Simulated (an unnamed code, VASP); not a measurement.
**SiS2 in VASP and in the unnamed code**

```
CELL_PARAMETERS angstrom
3.28114 0.00000 0.00000
-1.64057 2.84155 0.00000
0.00000 0.00000 5.89254
ATOMIC_POSITIONS crystal
Si 0.00000 0.00000 0.00000
S 0.33333 0.66667 0.22289
S 0.66667 0.33333 0.77711
```

Alike in both runs: task single point; functional HSE06; k mesh 6 × 6 × 2; no spin polarisation.

```csv
,VASP,unnamed code
version,VASP 6.6.1,unnamed code
potentials or method,"VASP PAW PBE potentials, release 64 (Si, S)","plane waves, PAW"
plane-wave cutoff (eV),520,420
occupations,"gaussian, width 0.01 eV",fixed
valence electrons in the cell,16,16
```

VASP gave:

```
gap on the k mesh at the Fermi level (eV)       : 2.24
pressure (GPa)                                  : -1.1
largest component of the traceless stress (GPa) : 0.16
rms of the force components (eV/Å)              : 0.158
```

What did the unnamed code give for the same quantities?

gap on the k mesh at the Fermi level (eV): 2.24; pressure (GPa): -0.6; largest component of the traceless stress (GPa): 0.14; rms of the force components (eV/Å): 0.136.

Atom by atom the forces differ by 0.022 eV/Å (rms over components). The unnamed code warned: «stress_exchange_threshold_loose».

Caveats: the k mesh is coarse (spacing up to 0.53 Å⁻¹), so the values aren't converged, least of all with exact exchange; the PAW data sets were made with another functional, which shifts forces and pressure a little (VASP); this functional lacks dispersion, which binds the layers, so the pressure and a relaxed spacing across them are unreliable. A k mesh can miss the band edges.

Run times:

|  | VASP | unnamed code |
| --- | --- | --- |
| wall time | not given | 15 s |
| run on | 1 core | 4 threads |
| processor | Intel Xeon Platinum 8488C (Sapphire Rapids) | Arm Neoverse V1 |
| launch command | `mpirun -np 1 vasp_std > vasp.out` | `dft run input.yaml --threads 4 --pin off --max-ram 5529MiB --backend cpu --events-out ev --progress --plain --runs-dir out` |

Each run was timed once on a shared host, so it is rough. A run may also have computed things that aren't shown. The unnamed code was a development build. These times show the scale of the cost.
